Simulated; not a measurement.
Level of theory: DFT PBE, scalar-relativistic, plane waves, PAW. Cutoff 420 eV, Γ-centred meshes of about 0.25 Å⁻¹ or finer for metals and 0.3 Å⁻¹ for insulators (2π included), Gaussian smearing. No spin polarisation.

Relaxed structures of Si₃C₄, with energies over the first row. Coordination counts C atoms around Si (those within 1.25 times the shortest such distance or 1.15 times the sum of covalent radii, 1.27 where that leaves under three; a slash parts the counts of unlike sites).

| # | form | sites | V (Å³/atom) | coordination | ΔE (meV/atom) |
| --- | --- | --- | --- | --- | --- |
| 1 | R3m | Si 3a, 3a, 3a, 3a, 3a, 3a; C 3a, 3a, 3a, 3a, 3a, 3a, 3a, 3a | 9.9 | Si 4 | 0 |
| 2 | P-3m1 | Si 1b, 2d; C 2c, 2d | 9.9 | Si 4/6 | 388 |

A further structure, relaxed alike:

```
Si C
1.0
    -3.44171    3.44171    3.44171
     3.44171   -3.44171    3.44171
     3.44171    3.44171   -3.44171
Si C
6 8
Direct
  0.62500 0.37500 0.25000
  0.75000 0.87500 0.12500
  0.37500 0.25000 0.62500
  0.25000 0.62500 0.37500
  0.12500 0.75000 0.87500
  0.87500 0.12500 0.75000
  0.56351 0.50000 0.00000
  0.00000 0.56351 0.50000
  0.00000 0.06351 0.50000
  0.50000 0.00000 0.56351
  0.50000 0.00000 0.06351
  0.93649 0.93649 0.93649
  0.06351 0.50000 0.00000
  0.43649 0.43649 0.43649
```

Task: Place it among the others.

Result: It is the highest, 614 meV/atom above row 1, with space group I-43d (No. 220) and 11.6 Å³/atom. Counting C atoms around Si, this cell and row 1 both have Si 4. Row 1 holds C–C pairs (shortest 1.54 Å); in this cell the shortest C–C distance is 2.98 Å. Si is surrounded by 4 C at 1.86 Å; C is surrounded by 3 Si at 1.86 Å.

Even the lowest cell shown lies +0.05 eV/atom against the elements' standard structures at this level. Trial moments fell under 0.15 μB along the way in P-3m1 and I-43d; another start might hold them. With atoms moved at random, row 1 came back. Row 2 and the further cell had no clear such test and can be saddle points. Some types were kept out of the candidates beforehand, so the set may lack a known form.

Wall-clock times with 7 to 14 atoms in the input, where recorded: PBE single point (4 runs), 10 to 44 s each; PBE cell relaxation (3 runs), 53 s to 10 min each. They ran on one thread of AMD EPYC 7R43 (Zen 3). Launch command: `dft run input.yaml --threads 1 --pin off --max-ram 2560MiB --backend cpu --events-out ev --progress --plain --runs-dir out`. Each time covers all that its run computed. The hosts were shared, and the program was a development build.
